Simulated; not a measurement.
Computed with an electronic-structure code, DFT PBE, scalar-relativistic, plane waves, PAW. All cells share a 420 eV cutoff and Γ-centred k meshes spaced at most about 0.3 Å⁻¹ (about 0.25 or finer for metals, 2π included). No spin polarisation.

All energies are static (0 K, no zero-point motion).

Question: Which of these relaxed structures of Ga₄As₃N is the lowest in energy?
A.

```cif
data_structure
_symmetry_space_group_name_H-M 'Cmmm'
_symmetry_Int_Tables_number 65
_cell_length_a 8.4247
_cell_length_b 10.6530
_cell_length_c 3.1204
_cell_angle_alpha 90.000
_cell_angle_beta 90.000
_cell_angle_gamma 90.000
_cell_volume 280.05
loop_
_atom_site_label
_atom_site_type_symbol
_atom_site_symmetry_multiplicity
_atom_site_Wyckoff_symbol
_atom_site_fract_x
_atom_site_fract_y
_atom_site_fract_z
_atom_site_occupancy
Ga1 Ga 4 g 0.82468 0.00000 0.00000 1
Ga2 Ga 4 j 0.50000 0.76346 0.50000 1
As1 As 4 e 0.25000 0.25000 0.00000 1
As2 As 2 c 0.50000 0.00000 0.50000 1
N1 N 2 d 0.00000 0.00000 0.50000 1
```

B.

```cif
data_structure
_symmetry_space_group_name_H-M 'P4/mmm'
_symmetry_Int_Tables_number 123
_cell_length_a 3.6528
_cell_length_b 3.6528
_cell_length_c 10.8585
_cell_angle_alpha 90.000
_cell_angle_beta 90.000
_cell_angle_gamma 90.000
_cell_volume 144.88
loop_
_atom_site_label
_atom_site_type_symbol
_atom_site_symmetry_multiplicity
_atom_site_Wyckoff_symbol
_atom_site_fract_x
_atom_site_fract_y
_atom_site_fract_z
_atom_site_occupancy
Ga1 Ga 2 g 0.00000 0.00000 0.17927 1
Ga2 Ga 1 d 0.50000 0.50000 0.50000 1
Ga3 Ga 1 c 0.50000 0.50000 0.00000 1
As1 As 2 h 0.50000 0.50000 0.23324 1
As2 As 1 b 0.00000 0.00000 0.50000 1
N1 N 1 a 0.00000 0.00000 0.00000 1
```

Answer: B. The other, A, lies 41 meV/atom higher. Forms: B P4/mmm; A Cmmm. Both come from invented guesses. The lowest form computed isn't among them: it has As and N ordered on rock salt sites, space group I4/mmm (No. 139), 17.6 Å³/atom and lies 29 meV/atom below the best shown. Even the lowest of the cells shown lies +0.16 eV/atom against the elements.

Cells relaxed within their symmetry can be saddle points. Some structure types and database cells were kept out of the candidates from the start, so a known form may be missing.
